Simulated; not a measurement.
# Mo₃W₂ and its competing phases

Level of theory: DFT PBE, scalar-relativistic, plane waves, PAW. Settings: cutoff 420 eV, Γ-centred meshes spaced at most about 0.3 Å⁻¹, and about 0.25 Å⁻¹ or finer for metals (2π included), Gaussian smearing. No spin polarisation.

The zero of energy is the elements' standard structures at the same level; no fitted shifts are applied.

These are static total energies at zero pressure. For metals, differences of a few meV/atom aren't resolved. These runs have no spin–orbit coupling, which can matter for W.

The competitors are the elements and 1 reference phase of this chemical system (from databases or known types: MoW), relaxed at the same level; other known phases may be missing.

The candidate was reached from: Mo and W ordered on fcc sites.

```cif
data_structure
_symmetry_space_group_name_H-M 'I4/mmm'
_symmetry_Int_Tables_number 139
_cell_length_a 3.1700
_cell_length_b 3.1700
_cell_length_c 15.8528
_cell_angle_alpha 90.000
_cell_angle_beta 90.000
_cell_angle_gamma 90.000
_cell_volume 159.31
loop_
_atom_site_label
_atom_site_type_symbol
_atom_site_symmetry_multiplicity
_atom_site_Wyckoff_symbol
_atom_site_fract_x
_atom_site_fract_y
_atom_site_fract_z
_atom_site_occupancy
Mo1 Mo 4 e 0.00000 0.00000 0.40054 1
Mo2 Mo 2 a 0.00000 0.00000 0.00000 1
W1 W 4 e 0.50000 0.50000 0.30042 1
```

Problem. Where does it stand against these competitors?

Solution. Too close to call. Its formation energy is 0.001 eV/atom. The lowest competing mixture at this composition is this:

| phase | space group | source | share of atoms | ΔE_f (eV/atom) |
| --- | --- | --- | --- | --- |
| Mo | - | element | 0.2000 | 0.000 |
| MoW | Cmmm (No. 65) | Materials Project | 0.8000 | -0.002 |

The mixture lies at -0.002 eV/atom, and the candidate lies level with it within the noise. The candidate matches no cell in the subsets of the Crystallography Open Database and the Materials Project at hand. Checks: no imaginary mode at Γ (other wave vectors untested).
